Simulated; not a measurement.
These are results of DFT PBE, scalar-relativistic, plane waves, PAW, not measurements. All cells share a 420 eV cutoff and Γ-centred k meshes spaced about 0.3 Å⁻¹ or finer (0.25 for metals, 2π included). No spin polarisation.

These are static total energies at zero pressure.

Compare these two cells of SnW₆, each relaxed at this level.

A.

```
CELL_PARAMETERS angstrom
6.01127 3.47061 0.93790
-6.01127 3.47061 0.93790
0.00000 -6.94122 0.93790
ATOMIC_POSITIONS crystal
Sn 0.00000 0.00000 0.00000
W 0.28791 0.58010 0.14315
W 0.71210 0.41990 0.85685
W 0.58010 0.14315 0.28791
W 0.41990 0.85685 0.71210
W 0.14315 0.28791 0.58010
W 0.85685 0.71210 0.41990
```

B.

```
CELL_PARAMETERS angstrom
-5.00818 5.00818 2.47056
5.00818 -5.00818 2.47056
5.00818 5.00818 -2.47056
ATOMIC_POSITIONS crystal
Sn 0.25000 0.25000 0.00000
Sn 0.75000 0.75000 0.00000
W 0.89645 0.60355 0.50000
W 0.10355 0.39645 0.50000
W 0.39645 0.89645 0.29290
W 0.60355 0.10355 0.70710
W 0.22875 0.09962 0.32837
W 0.40038 0.27125 0.67163
W 0.59962 0.72875 0.32837
W 0.77125 0.90038 0.67163
W 0.72875 0.40038 0.12913
W 0.90038 0.22875 0.12913
W 0.09962 0.77125 0.87087
W 0.27125 0.59962 0.87087
```

Question: Which form is favoured at zero pressure, and by what margin per atom?

Answer: A is lower, by 0.55 eV/atom. A has Sn and W ordered on bcc sites, space group R-3 (No. 148), 16.8 Å³/atom and no gap on its mesh; B has space group I4/mcm (No. 140), 17.7 Å³/atom and no gap. Counting all near atoms (those within 1.25 times the shortest distance at each site; a plus sign parts nearer from farther groups; a slash parts the counts of unlike sites), A has Sn 8+6, W 8+6 and B has Sn 2+8, W 6/2+11. The denser one is the lower, and pressure would at first widen the difference. Even the lower one lies +0.31 eV/atom against the reference forms of the elements (uncorrected), so neither is stable at this level. In A, Sn has 2 Sn at 2.81 Å, 6 W at 2.84 Å and 6 W at 3.26 Å; W has 7 W at 2.72–2.83 Å, 1 Sn at 2.84 Å, 5 W at 3.16–3.28 Å and 1 Sn at 3.26 Å. In B, Sn is surrounded by 2 Sn at 2.47 Å and 8 W at 2.79 Å; W on a site of symmetry m2m has 2 W at 2.64 Å, 5 W at 2.93–2.99 Å and 6 W at 3.23 Å; W on a site of symmetry m is surrounded by 1 W at 2.43 Å, 1 W at 2.64 Å, 2 Sn at 2.79 Å, 7 W at 2.99–3.23 Å and 2 W at 3.53 Å. Both come from trial cells of a structure search, whose lowest cell (P4/nmm, 17.5 Å³/atom) lies 185 meV/atom below the lower of the two.

Spin–orbit coupling, which can matter for W, is left out. Cells relaxed within their symmetry can be saddle points. Some types were kept out of the candidates beforehand, so the set may lack a known form.

Timing: 3 of the runs behind this (PBE cell relaxation; inputs of 7 to 14 atoms) took 8.8 to 15 min of wall time each, on one thread of Arm Neoverse V1. Launch command: `dft run input.yaml --threads 1 --pin off --max-ram 2560MiB --backend cpu --events-out ev --progress --plain --runs-dir out`. The hosts were shared, so the times are rough. The program was a development build.
